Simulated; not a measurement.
All cells: G0W0@PBE, full frequency by contour deformation, all-electron datasets in plane waves (scalar-relativistic, Gaussian nuclei); response cutoff 200 eV, empty bands to 200 eV, primitive cells on a 4×4×4 mesh, no spin-orbit coupling. Band edges are those of the mesh. The mesh is coarse, the sums aren't at the basis limit and many cells are compressed or hypothetical, so the values aren't those of the ambient crystals.

**Question.** Order these cells by the electronic dielectric constant on this mesh, smallest first.
A. Li2O (Fm-3m), 3 atoms, 7.4 Å³ an atom
B. LiBr (Fm-3m), 2 atoms, 20.1 Å³ an atom
C. NaF (Fm-3m), 2 atoms, 11.9 Å³ an atom
D. Rb2O (Fm-3m), 3 atoms, 18.6 Å³ an atom

**Answer.** C (1.8), A (2.8), B (3.4), D (3.8).

Model cells at fixed atoms, which needn't be the relaxed known crystals. Coarse meshes can put the dielectric constant off by a tenth and more.
